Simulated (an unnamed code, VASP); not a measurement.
# Al27N26 (V_N) in two plane-wave programs, part 2 of 2

One calculation is typed for both programs; each brings its own data sets. How far apart do they land? The cell is taken from a series of runs on this material, whose earlier steps may have relaxed, scaled, displaced or heated it; both programs get it as it stands.

VASP 6.6.1 and the unnamed code.

So far. Step 2 (VASP: single point, HSE06): The run ends at a pressure of -7.85 GPa, with forces up to 0.25 eV/Å.

**3. The unnamed code: single point, HSE06**

Level of this step: the unnamed code beside VASP: Kohn-Sham DFT, plane waves, HSE06 (unnamed code).

The unnamed code runs on its PAW soft_1 files.

The same cell, functional, mesh and smearing now go to the unnamed code.

The input, input.yaml:

```yaml
crystal:
  lattice:
    - [0.0, 6.60374937, 6.60374937]
    - [6.60374937, 0.0, 6.60374937]
    - [6.60374937, 6.60374937, 0.0]
  atoms:
    - { symbol: Al, position: [0.00012052199, 0.00033691842, -0.00036486172] }
    - { symbol: "N", position: [0.08364480761, 0.0838623456, 0.08315821971] }
    - { symbol: Al, position: [0.00102487131, 0.00124700177, 0.33241143339] }
    - { symbol: "N", position: [0.08363487923, 0.08385344602, 0.4164528572] }
    - { symbol: Al, position: [0.00011822721, 0.00032967325, 0.66702152428] }
    - { symbol: "N", position: [0.08366367726, 0.08387648212, 0.74978300391] }
    - { symbol: Al, position: [0.00102019284, 0.33312047366, 0.00055033685] }
    - { symbol: "N", position: [0.08363674313, 0.41713757225, 0.08317245358] }
    - { symbol: Al, position: [0.00101855122, 0.33310913636, 0.33242825617] }
    - { symbol: "N", position: [0.08358922801, 0.417668447, 0.41697665472] }
    - { symbol: Al, position: [-0.00044604879, 0.33286527784, 0.66734156688] }
    - { symbol: "N", position: [0.08358335277, 0.41767478204, 0.74887092525] }
    - { symbol: Al, position: [0.00011353942, 0.66770588205, -0.00035189672] }
    - { symbol: "N", position: [0.0836588293, 0.75048135015, 0.08318344251] }
    - { symbol: Al, position: [-0.0004488154, 0.66803794223, 0.33216822942] }
    - { symbol: "N", position: [0.08358557205, 0.74957221075, 0.416969732] }
    - { symbol: Al, position: [-0.00044592243, 0.66804618615, 0.66733691205] }
    - { symbol: "N", position: [0.08365172633, 0.75047639323, 0.74979522474] }
    - { symbol: Al, position: [0.33289894578, 0.00124458638, 0.00054127728] }
    - { symbol: "N", position: [0.41692346486, 0.08385134297, 0.08316389423] }
    - { symbol: Al, position: [0.33289167222, 0.00124462276, 0.33241706717] }
    - { symbol: "N", position: [0.41745256027, 0.08381048202, 0.41696606029] }
    - { symbol: Al, position: [0.33265318706, -0.00022680628, 0.66733259611] }
    - { symbol: "N", position: [0.4174589643, 0.08380974538, 0.74886107623] }
    - { symbol: Al, position: [0.33289123551, 0.33310983673, 0.00055535576] }
    - { symbol: "N", position: [0.4174480225, 0.41767068882, 0.08310980519] }
    - { symbol: Al, position: [0.33063611661, 0.33085805016, 0.33015927581] }
    - { symbol: Al, position: [0.33061913923, 0.33084802483, 0.67548003046] }
    - { symbol: "N", position: [0.41744612308, 0.41766822728, 0.74887431188] }
    - { symbol: Al, position: [0.33264519555, 0.66803534203, -0.00092472012] }
    - { symbol: "N", position: [0.41745733625, 0.74956760988, 0.08310220794] }
    - { symbol: Al, position: [0.3306256444, 0.67617030559, 0.33014589991] }
    - { symbol: "N", position: [0.41744417791, 0.74956290296, 0.41697507211] }
    - { symbol: Al, position: [0.332639294, 0.66803724529, 0.66734174629] }
    - { symbol: "N", position: [0.41699788807, 0.75049759621, 0.74979835066] }
    - { symbol: Al, position: [0.66749616219, 0.00032522818, -0.00035859545] }
    - { symbol: "N", position: [0.75026878319, 0.08386912686, 0.08317607152] }
    - { symbol: Al, position: [0.66781608415, -0.00023046708, 0.33216697892] }
    - { symbol: "N", position: [0.74934724725, 0.08381197007, 0.41696473527] }
    - { symbol: Al, position: [0.66782318273, -0.0002281986, 0.66733473408] }
    - { symbol: "N", position: [0.75026585479, 0.08386325991, 0.74978853108] }
    - { symbol: Al, position: [0.66781469161, 0.33285783205, -0.00092390401] }
    - { symbol: "N", position: [0.74934665033, 0.4176725132, 0.08310307618] }
    - { symbol: Al, position: [0.67594646895, 0.33085211715, 0.33014087487] }
    - { symbol: "N", position: [0.74933766623, 0.41766103686, 0.41697915926] }
    - { symbol: Al, position: [0.66781557317, 0.33285004736, 0.66734756245] }
    - { symbol: "N", position: [0.75027716649, 0.41721425107, 0.74979799962] }
    - { symbol: Al, position: [0.66782418156, 0.66803849373, -0.00093213287] }
    - { symbol: "N", position: [0.75026323771, 0.75047063917, 0.08318363534] }
    - { symbol: Al, position: [0.66781557328, 0.66802953788, 0.33216929497] }
    - { symbol: "N", position: [0.7502771113, 0.75049294665, 0.41652139347] }
    - { symbol: Al, position: [0.66695634218, 0.66716972982, 0.66648295905] }
    - { symbol: "N", position: [0.75027801572, 0.75049712514, 0.74979153084] }
  host:
    repeats: [3, 3, 3]
    atoms:
      - { symbol: Al, position: [0.0, 0.0, 0.0] }
      - { symbol: "N", position: [0.25, 0.25, 0.25] }
total_charge: 1
basis:
  ecutwfc: 420
  xc_grid: 2
hamiltonian:
  xc: hse06
  pseudopotentials: { kind: paw, paw: { folder: soft_1 } }
kpoints:
  mp_grid: { grid: [1, 1, 1] }
magnetization:
  spin_polarized: true
  initial_magnetization: 0
  spin_locking: { lock_magnetization: hard }
scf:
  occupations: { method: fermi_dirac, width: 0.01 }
  max_iter: 60
  n_extra_bands: 16
  lower_state_search: "off"
output:
  forces: true
  eigenvalues: true
checkpoint:
  read: "../exc.ground.qp1.run"
  write: "../exc0_qp1.hse06.g0.run"
  compress: false
  write_wavefunctions: true
  write_every: 100000
```

Run with:

```bash
dft run input.yaml --threads 4 --pin off --max-ram 7536MiB --backend cpu --events-out ev --progress --plain --runs-dir out
```

Numbers of over 12 decimals in the logs are rounded to 6 here.

The log of the run:

```text
Warning: at least one further symmetry operation maps every atom of the structure, as the run holds it, onto an atom to within 1.54e-5 (fractional), and is not used: to satisfy it, and what else the atoms miss by up to 2.00e-5, twice crystal.symmetry.tolerance (1.0e-5), an atom would have to move by the tolerance or more, and atoms are only ever moved by less. The run uses 1 unitary operations. The run imposes no operation that its atoms and lattice do not hold. Figures that only the operations left out would make equal are not made equal, and some can differ by far more than the structure misses those operations by: [rest of the remark cut]
Warning: checkpoint.read: hamiltonian.xc differs: saved pbe, current hse06; the SCF iterates under this deck's functional from the saved state
scf.n_extra_bands = 16 over 105 filled bands (N_el = 210.0): the run solves 121 bands
exact exchange: scf.exx.singularity resolves to wigner_seitz, which cuts the screened interaction at the faces of the exchange supercell's Wigner-Seitz cell, so that each pair interacts once, at the shortest of its separations (the periodic images that this leaves out come, for a point-like exchange hole, to about 0.028 eV on a filled level). The cut falls within the interaction's reach, and what an exchange supercel [...]
Engine: dft, aarch64-unknown-linux-gnu
Pseudopotentials: kind: paw
Pseudopotential: Al, paw, valence charge 3, recommended cutoff 420 eV (normal), soft_1/Al.paw
Pseudopotential: N, paw, valence charge 5, recommended cutoff 420 eV (normal), soft_1/N.paw
Functional definition: HSE06
  parameter a = 0.25
  parameter omega = 0.11/bohr
  exchange = pbe_x - a*pbe_x_sr(omega) + a*exact_x_sr(omega)
  correlation = pbe_c
Crystal: 53 atoms, lattice volume = 575.972 Å³
Basis set: ecut = 420 eV, 11191 PW (Γ), exchange–correlation on 128×128×128 points (8 copies of the dense FFT grid, shifted against one another)
Bands: 121, of which v1, the nominal top of the filled ones, is band 105 counted from 1 (104 counted from 0)
Symmetry: 1 space group operations
Space group: P1 (ITA 1), of the structure as read, at distance tolerance 8.3e-5 Å
k-points: 1
Non-local potential: Al, projectors of the file, l = 0: 2, l = 1: 2, l = 2: 1
Non-local potential: N, projectors of the file, l = 0: 2, l = 1: 2, l = 2: 1
PAW form: soft (Blöchl's): semilocal exchange-correlation on the pseudo side does not see the compensation charge
PAW frozen core: Al, regenerated for the run's functional, and the local potential with it (the file was generated under x = pbe(κ = 0.804, μ = 0.219515), c = pbe(β = 0.066725))
PAW frozen core: N, regenerated for the run's functional, and the local potential with it (the file was generated under x = pbe(κ = 0.804, μ = 0.219515), c = pbe(β = 0.066725))
PAW one-centre angular grid: Al, 110 points (default); XC on 64 Gauss nodes
PAW one-centre angular grid: N, 110 points (default); XC on 64 Gauss nodes
Initial density: read from a saved state, or passed on in memory by an earlier SCF of this step, an earlier step, the calling program or the single point that the run made first
Initial wavefunctions: pseudopotential atomic-orbital guess
Functional: x = pbe(κ = 0.804, μ = 0.219515), c = pbe(β = 0.066725), warm-up for x = pbe(κ = 0.804, μ = 0.219515) + 0.25 (exact − pbe) at short range (hse, ω = 0.207870 Å⁻¹), c = pbe(β = 0.066725); HSE06 as pw.x's `hse` composes it (authors' and Libxc's form: `xc: wpbeh`)
[...]
SCF iter   5: F=—  HF=-24582.425123 eV  |F-HF|=—  |Δ(HF+E_count)|=   1.55e-8  Δρ=6.34e-7 (↑6.34e-7 ↓6.34e-7)  dr2=1.29e-8  dr2_m=0.00e0  M=0.000 μB ∫|m|=0.000 μB  β_m=0.61  ethr=3.70e-11  ⟨swp⟩=7.0  Hψ=256  notcnv=0
SCF iter   6: F=-24582.425123 eV  HF=-24582.425123 eV  |F-HF|=1.44e-9  |Δ(HF+E_count)|=   2.63e-9  Δρ=2.50e-7 (↑2.50e-7 ↓2.50e-7)  dr2=1.73e-9  dr2_m=0.00e0  M=0.000 μB ∫|m|=0.000 μB  ethr=6.10e-12  ⟨swp⟩=4.0  Hψ=326  notcnv=0
SCF 3 converged in 6 iterations: F = -24582.425123 eV  dr2 = 1.73e-9
  Residual-converged pass: ⟨swp⟩=3.0  Hψ=292  notcnv=0  max |occ|·‖R‖ = 2.0e-7 eV (tolerance 2.7e-7 eV)  dr2=1.85e-9  dr2_m=0.00e0  dr2_onsite=5.28e-11  max |Δocc| = 0.0e0
hybrid outer 2: dexx = +1.050e-6 eV, tail = 6.64e-9 eV, Δε = 1.31e-3 eV (about 1.68e-5 eV left of the loop's levels), ΔF = 1.16e-3 eV/Å (tail 9.55e-5)
this state was not tested for a lower state beside it, because the functional holds exact exchange (a hybrid, or Hartree-Fock), whose exchange loop this test does not read (fock_operator); the stability check (scf.self_checks: high) cannot read this state: a pseudopotential is PAW: the check reads norm-conserving sets alone
hybrid SCF converged: 2 outer / 11 inner (+2 warm-up), last move |dexx| = 1.05e-6 eV, tail = 6.64e-9 eV
Magnetization: 0.0000 μB (105.0000 up, 105.0000 down)
Absolute magnetization: 0.0000 μB (∫|ρ↑−ρ↓|)
Spin contamination: 0.0000 ħ² per cell (⟨S²⟩ above its minimum at these occupations)
Per-site moments (μB) at R_I (Å): [(0.0, 0.785900), (0.0, 0.784022), (0.0, 0.784022), (0.0, 0.784030), (0.0, 0.785902), (0.0, 0.783193), (0.0, 0.784030), (0.0, 0.784026), (0.0, 0.784030), (0.0, 0.777647), (0.0, 0.783193), (0.0, 0.777615), (0.0, 0.785896), (0.0, 0.783180), (0.0, 0.783180), (0.0, 0.777627), (0.0, 0.783184), (0.0, 0.783184), (0.0, 0.784024), (0.0, 0.784022), (0.0, 0.784022), (0.0, 0.777648), (0.0, 0.783 [...]
Free energy (F): -24582.425123 eV
Frozen-core exchange: fock
Harris-Foulkes:  -24582.425123 eV  (|F-HF|=1.44e-9)
Internal energy: -24582.425123 eV  (E = F + TS)
E sigma→0 (E₀):  -24582.425123 eV
Fermi energy:    8.575831 (↑ 8.575831, ↓ 8.575831) eV
--- Per-component energies (eV) ---
  E_band       = 66.596959
  E_kinetic    = 4083.731254
  E_local      = -5769.467119  (includes V_loc(G=0)·N_el)
  E_nonlocal   = 1131.490815
  E_hartree    = 2168.226354
  E_xc         = -2107.663944
  E_vxc        = -2246.274640  (∫ρ·V_xc dr)
  E_exx        = -466.074820  (= α·E_x^exact, valence–valence)
  E_paw        = -16042.691680  (= ΣΔE_a)
  E_vpaw       = -537.206420  (= ΣTr[D̂ρ^β])
  E_aug_tail   = 0.021909  (compensation charges beyond the density's cutoff)
  E_ewald      = -7578.211182
  E_core_change = -1.786711  (= ΣΔE_core)
  E_smearing   = -0.000000  (= −TS)
  E_closure    = 0.000003  (closes the sum)
  E_deformation_potential = 16.623354  (in the stress; not in F)
  Σ components = -24582.425123   (vs F -24582.425123, Δ=0.00e0)
--- Forces (eV/Å), atoms counted from 1 ---
  atom   1  Al    -0.00088688    -0.00046493    -0.00091581
  atom   2  N      0.00874002     0.00832042     0.00863290
  atom   3  Al     0.00042209     0.00023454    -0.01031177
  atom   4  N     -0.00906501    -0.00899048     0.00915864
  atom   5  Al     0.00064455     0.00050944    -0.00084178
  atom   6  N     -0.00001559    -0.00009879     0.00285078
  atom   7  Al    -0.00072664    -0.01014072    -0.00005536
  atom   8  N     -0.00896627     0.00849016    -0.00902984
  atom   9  Al     0.01004957     0.00013134     0.00021689
  atom  10  N     -0.03045165     0.02989759     0.03022676
  atom  11  Al     0.00880888    -0.00875304    -0.00439370
  atom  12  N     -0.02987631     0.03060661     0.03001587
  atom  13  Al     0.00067051    -0.00077875     0.00118531
  atom  14  N     -0.00027011     0.00250244    -0.00010411
  atom  15  Al     0.00888956    -0.00388211    -0.00875252
  atom  16  N     -0.03025927     0.03012544     0.03037739
  atom  17  Al     0.00389777    -0.00874391    -0.00953057
  atom  18  N     -0.00321901    -0.00017261     0.00040066
  atom  19  Al    -0.01038875     0.00014614    -0.00006427
  atom  20  N      0.00894974    -0.00898122    -0.00831003
  atom  21  Al    -0.00007273     0.01036741    -0.00029963
  atom  22  N      0.03039405    -0.03035776     0.02996656
  atom  23  Al    -0.00830590     0.00884723    -0.00454908
  atom  24  N      0.03085270    -0.03034830     0.02932441
[...]
atom  46  Al     0.00911297     0.00376910     0.00925036
  atom  47  N     -0.00545375     0.00600322    -0.00590350
  atom  48  Al    -0.00865058    -0.00904432     0.00383358
  atom  49  N      0.00014316    -0.00028817    -0.00276791
  atom  50  Al     0.00927440     0.00885952     0.00402240
  atom  51  N     -0.00538562    -0.00565169     0.00535279
  atom  52  Al    -0.00007215    -0.00038693     0.00052679
  atom  53  N      0.00590312     0.00608412     0.00575927
  max |Σ_I F_I| component: 1.10e-5 eV/Å
--- Band table (eV) ---
  k-point 0 ↑: bands = [... 101 lower, 5.7075, 5.7075, 5.7075, 5.9313, 11.2312, 11.2313, 11.2315, 11.3140, ... 12 higher]
  k-point 0 ↓: bands = [... 101 lower, 5.7075, 5.7075, 5.7075, 5.9313, 11.2312, 11.2313, 11.2315, 11.3140, ... 12 higher]
```

Wall time 29 s (4 threads of Arm Neoverse V1, shared host); peak memory 1.1 GiB.

**4. Differences**

Known differences besides the potentials themselves: exact exchange at q = 0 is treated differently, which shows on coarse meshes; VASP keeps PBE cores, the unnamed code makes them for the functional; the cutoff is 420 eV in the unnamed code and 520 eV in VASP (PREC = Accurate, projectors in real space); VASP takes a coarser grid for exact exchange (PRECFOCK = Fast). Total energies have different zeros and are not compared.

Forces on 9 of the 53 atoms, those with the largest forces and the largest differences (eV/Å; atoms numbered as in POSCAR):

```csv
atom,"unnamed code x, y, z","VASP x, y, z"
Al14,"-0.143, -0.143, -0.143","-0.143, -0.143, -0.142"
Al15,"0.142, 0.143, -0.142","0.142, 0.144, -0.142"
Al17,"0.142, -0.142, 0.143","0.142, -0.142, 0.142"
Al23,"-0.142, 0.143, 0.142","-0.143, 0.143, 0.141"
N33,"-0.030, 0.031, 0.030","-0.029, 0.023, 0.028"
N40,"0.030, 0.031, -0.031","0.028, 0.029, -0.023"
N41,"-0.030, -0.030, -0.031","-0.029, -0.029, -0.024"
N42,"0.031, 0.030, -0.031","0.024, 0.027, -0.029"
N48,"0.030, 0.031, -0.030","0.028, 0.023, -0.029"
```

The forces differ by 2.4 meV/Å r.m.s., which is 5.8 % of the r.m.s. force of 0.041 eV/Å (both taken over all components). The cell carries a charge of +1 e against a uniform background, so its pressure also hangs on how the neutralising background is counted, and in a defect's cell a gap may be the spacing between its levels.

**5. What came out**

```json
{
  "r.m.s. force difference (single point, HSE06)": "2.4 meV/Å"
}
```

The r.m.s. force difference is 2.4 meV/Å (single point, HSE06), within the 12 meV/Å picked in this series as the mark of a large difference. Such differences can come from data sets, numerical settings and the points named under the comparisons, not from the functional's error against experiment.

[Lines on the potential files, build, host, timing and source positions are cut from VASP's logs without a mark.]

[Logs are printed without paths, hosts, clocks, repeated set-up lines and the standing remarks that a program may print on its own settings, such as how far it seeks lower states.]

[Hosts, paths, dates, database ids (printed as entryN), source tags and the programs' standing remarks are cut or masked in the printed files.]

[VASP runs that did not converge can be left out without a line of their own.]
